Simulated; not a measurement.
Method: DFT PBE, scalar-relativistic, plane waves, PAW. All cells share a 420 eV cutoff and Γ-centred k meshes spaced at most about 0.3 Å⁻¹ (about 0.25 or finer for metals, 2π included). No spin polarisation.

These are static total energies at zero pressure.

Two forms of SrAl2O2 were relaxed alike.

A.

```yaml
crystal:
  lattice:
    - [-1.76545, 1.76545, 7.05080]
    - [1.76545, -1.76545, 7.05080]
    - [1.76545, 1.76545, -7.05080]
  atoms:
    - { symbol: Sr, position: [0.00000, 0.00000, 0.00000] }
    - { symbol: Al, position: [0.69048, 0.69048, 0.00000] }
    - { symbol: Al, position: [0.30952, 0.30952, 0.00000] }
    - { symbol: O, position: [0.75000, 0.25000, 0.50000] }
    - { symbol: O, position: [0.25000, 0.75000, 0.50000] }
```

B.

```yaml
crystal:
  lattice:
    - [2.06740, -6.57199, 0.00000]
    - [2.06740, 6.57199, 0.00000]
    - [0.00000, 0.00000, 3.19051]
  atoms:
    - { symbol: Sr, position: [0.50000, 0.50000, 0.00000] }
    - { symbol: Al, position: [0.81236, 0.18764, 0.50000] }
    - { symbol: Al, position: [0.18764, 0.81236, 0.50000] }
    - { symbol: O, position: [0.88601, 0.11399, 0.00000] }
    - { symbol: O, position: [0.11399, 0.88601, 0.00000] }
```

Problem. Which would you expect to be lower, and how large is the difference?

Solution. B is lower, by 33 meV/atom. A has space group I4/mmm (No. 139), 17.6 Å³/atom and no gap on its mesh; B has space group Cmmm (No. 65), 17.3 Å³/atom and no gap. Counting O atoms around Al and Sr (those within 1.25 times the shortest such distance or 1.15 times the sum of covalent radii; the shortest distance is added where it is long for a bond), A has Sr 8 from 3.9 Å, Al 4 and B has Sr 4, Al 2. Origin: A, invented; B, invented, then shaken at random and relaxed again.

A magnetic state wasn't ruled out in cells without spin, among them I4/mmm, Cmmm. Cells relaxed within their symmetry can be saddle points.
